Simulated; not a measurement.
# Notes on CdIn$_{2}$Se$_{4}$

```xyz
7
Lattice="0.0000 5.9108 0.0000 5.9108 0.0000 0.0000 2.9554 2.9554 -5.9065" Properties=species:S:1:pos:R:3 pbc="T T T"
Cd    0.0000    0.0000    0.0000
In    2.9554    2.9554    0.0000
In    2.9554    5.9108   -2.9532
Se    4.4922    4.3740   -4.3708
Se    1.4186    4.3740   -1.5357
Se    7.3293    7.4476   -4.3708
Se    4.4922    1.5368   -1.5357
```

The numbers come from plane-wave PAW DFT: r2SCAN, no spin polarisation, 500 eV, 5×5×5 Γ-centred k points, methfessel-paxton occupations (width 0.0807 eV). Nothing was relaxed.

**Electronic structure.** The gap is 1.50 eV, direct at the points sampled. A semilocal functional usually gives too small a gap.
**Formation energy.** -0.73 eV an atom against the elements' usual phases (free molecules for gases, crystals otherwise, with no correction for O₂ or N₂), so it is bound against them; other compounds may still compete. Relaxing would lower it.
**Contacts.** Cd–Se at 2.59 Å: least valence density 0.40 e/Å³ and ELF 0.26 there. In–Se at 2.59 Å: least valence density 0.43 e/Å³ and ELF 0.41 there. These are pseudo-fields; inside the PAW spheres they differ from the all-electron ones.
**Forces.** The largest is on Se5 (and as large on other atoms): 0.52 eV/Å, components (0.07, -0.36, -0.37). It makes 155° with the line to a nearest neighbour, Cd1 at 2.59 Å, pointing away from it.

Origin: a known structure type with other elements, at an estimated volume, so it need not be a known compound.

Time and hardware: the run behind this (7 atoms in its input) needed 4.3 min of wall time on one thread (processor not recorded). The program was a development build.
